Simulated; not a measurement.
Theory: DFT PBE, scalar-relativistic, plane waves, PAW, and for the lanthanide a 4f-in-core norm-conserving potential. All cells share a 770 eV cutoff and Γ-centred k meshes spaced about 0.3 Å⁻¹ or finer (0.25 for metals, 2π included). No spin polarisation in the final relaxations.

Temperature and zero-point effects are left out. All come from trial cells, and lower structures may exist.

Question: Which of these relaxed structures of ErC3 is the lowest in energy?
1.

```cif
data_structure
_symmetry_space_group_name_H-M 'R-3m:H'
_symmetry_Int_Tables_number 166
_cell_length_a 4.7419
_cell_length_b 4.7419
_cell_length_c 7.4881
_cell_angle_alpha 90.000
_cell_angle_beta 90.000
_cell_angle_gamma 120.000
_cell_volume 145.82
loop_
_atom_site_label
_atom_site_type_symbol
_atom_site_symmetry_multiplicity
_atom_site_Wyckoff_symbol
_atom_site_fract_x
_atom_site_fract_y
_atom_site_fract_z
_atom_site_occupancy
Er1 Er 3 b 0.33333 0.66667 0.16667 1
C1 C 6 c 0.33333 0.66667 0.84278 1
C2 C 3 a 0.00000 0.00000 0.00000 1
```

2.

```cif
data_structure
_symmetry_space_group_name_H-M 'C2/m'
_symmetry_Int_Tables_number 12
_cell_length_a 6.7831
_cell_length_b 4.0059
_cell_length_c 4.9144
_cell_angle_alpha 90.000
_cell_angle_beta 133.557
_cell_angle_gamma 90.000
_cell_volume 96.77
loop_
_atom_site_label
_atom_site_type_symbol
_atom_site_symmetry_multiplicity
_atom_site_Wyckoff_symbol
_atom_site_fract_x
_atom_site_fract_y
_atom_site_fract_z
_atom_site_occupancy
Er1 Er 2 c 0.00000 0.00000 0.50000 1
C1 C 4 g 0.00000 0.33148 0.00000 1
C2 C 2 a 0.00000 0.00000 0.00000 1
```

3.

```cif
data_structure
_symmetry_space_group_name_H-M 'R-3m:H'
_symmetry_Int_Tables_number 166
_cell_length_a 3.6367
_cell_length_b 3.6367
_cell_length_c 15.6524
_cell_angle_alpha 90.000
_cell_angle_beta 90.000
_cell_angle_gamma 120.000
_cell_volume 179.28
loop_
_atom_site_label
_atom_site_type_symbol
_atom_site_symmetry_multiplicity
_atom_site_Wyckoff_symbol
_atom_site_fract_x
_atom_site_fract_y
_atom_site_fract_z
_atom_site_occupancy
Er1 Er 3 a 0.00000 0.00000 0.00000 1
C1 C 3 b 0.66667 0.33333 0.83333 1
C2 C 6 c 0.66667 0.33333 0.91701 1
```

Answer: 3. It has space group R-3m (No. 166); the next, 1, with space group R-3m (No. 166), lies 182 meV/atom higher. Counting C atoms around Er (those within 1.25 times the shortest such distance or 1.15 times the sum of covalent radii, 1.27 where that leaves under three; a plus sign parts nearer from farther groups), the lowest has Er 6 and the next has Er 2+6+6. The lowest and the next both hold C–C units of three or more atoms. Even the lowest lies +0.25 eV/atom against the elements.

In R-3m at 14.9 Å³/atom, R-3m at 12.2 Å³/atom, C2/m an odd number of valence electrons (the lanthanide is held trivalent, its 4f shell in the core) allows no gap without spin; another valence of the lanthanide, a larger cell or a magnetic state could open one. Cells relaxed within their symmetry can be saddle points. Some types were kept out of the candidates beforehand, so the set may lack a known form.

The lanthanide is trivalent by construction, without f bands, f moments or other valences. The reference runs of the other elements, and any phases without the lanthanide, used 420 eV, which shifts energies against them by under 10 meV/atom. The lanthanide's reference is the lowest of its hcp, dhcp and fcc cells.

Cost: 6 of the runs behind this (PBE cell relaxation; inputs of 4 to 8 atoms) needed 20 s to 2.9 min of wall time each (median 56 s), on one thread of Intel Xeon 6975P-C (Granite Rapids). Launch command: `dft run input.yaml --threads 1 --pin off --max-ram 2816MiB --backend cpu --events-out ev --progress --plain --runs-dir out`. The hosts were shared, so the times are rough. The program was a development build.
